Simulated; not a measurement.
Competing defect configurations in wurtzite CdS, charge 0

Calculated with an electronic-structure code (density functional theory, PAW, plane waves); no spin–orbit coupling unless a column names it. Supercell Cd48S49, charge 0, a = 12.371 Å, b = 14.284 Å, c = 13.421 Å, α = 90.00°, β = 90.00°, γ = 90.00°, the single k point (¼, ¼, ¼) without its symmetry partners. All starts hold the same atoms, so total energies compare directly. Each was relaxed with PBEsol in a fixed cell; other functionals are single points on PBEsol atoms.

Starts (places in fractions of the cell):
- start 1: S started in the widest void at (0.667, 0.500, 0.594)
- start 2: an added S started as a split pair with a S atom at (0.500, 0.583, 0.438)

**Question.** Which start is likely to end lowest, and by about how much?

**Answer.** PBEsol: start 1, by 0.04 eV over the next; HSE06: start 1, by 0.04 eV over the next.

```
  start  PBEsol energy above the lowest (eV)  HSE06 energy above the lowest (eV)  moment (μB; PBEsol, HSE06)       nearest atoms at the end (Å)
start 1                                 0.00                                0.00                 0 (no spin)  S 2.10, Cd 2.49, Cd 2.54, Cd 3.18
start 2                                 0.04                                0.04                 0 (no spin)  S 2.09, Cd 2.48, Cd 2.54, Cd 3.13
```

The functionals agree on the lowest. The two lowest structures lie within 0.04 eV by HSE06, inside the errors of such a cell. In start 1 an atom moved over 1.2 Å, so the end is another structure than the start's name says.

Nearest atoms count from the first placed atom, else from the first vacant site. Each end is a point of small forces, not tested as a minimum, and a lower structure may exist that no start reached.

Wall time of the runs with 97 atoms in the input: PBEsol relaxation (2 runs), 18 to 24 s each; HSE06 single point (2 runs), 95 s to 2.5 min each. They ran on one NVIDIA GB200 or GB300 GPU, with 8 threads of Arm Neoverse V2. Launch command of the longest: `dft run in.yaml --threads 8 --pin off --max-ram 118750MiB --runs-dir r --events-out ev --progress --plain --backend cuda --devices 0,`. This isn't a like-for-like benchmark. The hosts were shared with other jobs. The program was a development build.
